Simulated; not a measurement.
Theory: DFT PBE, scalar-relativistic, plane waves, PAW. All cells share a 420 eV cutoff and Γ-centred k meshes spaced at most about 0.3 Å⁻¹ (about 0.25 or finer for metals, 2π included). No spin polarisation.

All energies are static (0 K, no zero-point motion).

Two relaxed structures of Yb2B2Mo:

1.

```xyz
5
Lattice="4.3536 0.0000 0.0000 -2.1768 3.7703 0.0000 0.0000 0.0000 6.0086" Properties=species:S:1:pos:R:3 pbc="T T T"
Yb    0.0000    2.5135    4.3491
Yb    2.1768    1.2568    1.6595
B     0.0000    0.0000    3.8003
B     0.0000    0.0000    2.2083
Mo    0.0000    0.0000    0.0000
```

2.

```xyz
5
Lattice="-1.8479 1.8479 6.6920 1.8479 -1.8479 6.6920 1.8479 1.8479 -6.6920" Properties=species:S:1:pos:R:3 pbc="T T T"
Yb    0.0000    0.0000    8.6473
Yb    0.0000    0.0000    4.7366
B     0.0000    0.0000   11.3629
B     0.0000    0.0000    2.0211
Mo    0.0000    0.0000    0.0000
```

Question: Which is lower in energy, and by how much?

Answer: Cell 1 is lower, by 33 meV/atom. Cell 1 has space group P-3m1 (No. 164), 19.7 Å³/atom and no gap on its mesh; cell 2 has space group I4/mmm (No. 139), 18.3 Å³/atom and no gap. Counting B atoms around Mo and Yb (those within 1.25 times the shortest such distance or 1.15 times the sum of covalent radii, 1.27 where that leaves under three), cell 1 has Yb 3, Mo 2 and cell 2 has Yb 5, Mo 2. Cell 1 holds B–B pairs (shortest 1.59 Å); in cell 2 the shortest B–B distance is 3.70 Å. The lower one is the more open, so pressure narrows the difference. Even the lower one lies +0.40 eV/atom against the reference forms of the elements (uncorrected), so neither is stable at this level. Both come from invented guesses. The lowest form computed isn't among them: it has space group P-3m1 (No. 164), 17.2 Å³/atom and lies 0.38 eV/atom below the best shown.

The 4f shell of Yb is treated without a Hubbard U. Cells relaxed within their symmetry can be saddle points. Some structure types and database cells were kept out of the candidates from the start, so a known form may be missing.
